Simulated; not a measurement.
## ZrP, relaxed from a wurtzite start to space group P6_3/mmc (read at 0.02 Å)

Level of theory: DFT, PBEsol, scalar-relativistic, no spin polarisation; plane waves to 420 eV with PAW datasets, Γ-centred 8×8×6 mesh, 0.05 eV Gaussian smearing; PAW files: the program's generated set soft_2.

```xyz
4
Lattice="4.4340 0.0000 0.0000 -2.2170 3.8400 0.0000 0.0000 0.0000 5.1307" Properties=species:S:1:pos:R:3 pbc="T T T"
Zr    2.2170    1.2800    0.3212
Zr    0.0000    2.5600    2.8865
P     2.2170    1.2800    2.8865
P     0.0000    2.5600    0.3212
```

This is a trial structure; measured cells of the compound in the Crystallography Open Database are in space group Fm-3m (rock salt).

The cell is relaxed to zero pressure at this level.

The cell has space group P6_3/mmc (read at 0.01 Å). In it the stress is 0.01, 0.01, -0.02, 0.00, 0.00, 0.00 GPa and the largest force component 0.000 eV/Å. Each change below starts from this cell, without further relaxation. Stress is in GPa, positive in compression, in the order xx, yy, zz, yz, xz, xy; energies are counted from the cell above and are free energies with the smearing's entropy, which match forces and stress in a metal.

Q: What happens when atom 3 (P) is moved by 0.02 Å along y?

A: The energy changes by 2.1 meV per cell, and the force on it along the shift is -0.209 eV/Å (−F/u = 10.46 eV/Å²). Stress: 0.44, -0.39, -0.02, 0.00, 0.00, 0.00.
```tsv
atom	Fx (eV/Å)	Fy	Fz
Zr1	0.000	0.009	0.000
Zr2	0.000	0.167	0.000
P3	0.000	-0.209	0.000
P4	0.000	0.034	0.000
```
In a harmonic crystal the energy would rise by −½F·u = ½ × 10.46 × 0.02² eV = 2.1 meV, which matches.

Q: A single strain component, atoms carried along, gave the stress -0.80, -1.94, -0.27, 0.00, 0.00, 0.00. Which component, and about how large?

A: An engineering strain of 1 % in yy; the energy changes by 5.3 meV per cell.

Time and hardware: 3 timed runs behind this (PBEsol single point; inputs of 4 atoms) took 18 to 36 s of wall time each, on 4 threads (processor not recorded). Launch command: `dft run input.yaml --threads 4 --pin off --max-ram 4096MiB --backend cpu --events-out ev --progress --plain --runs-dir out`. The program was a development build.
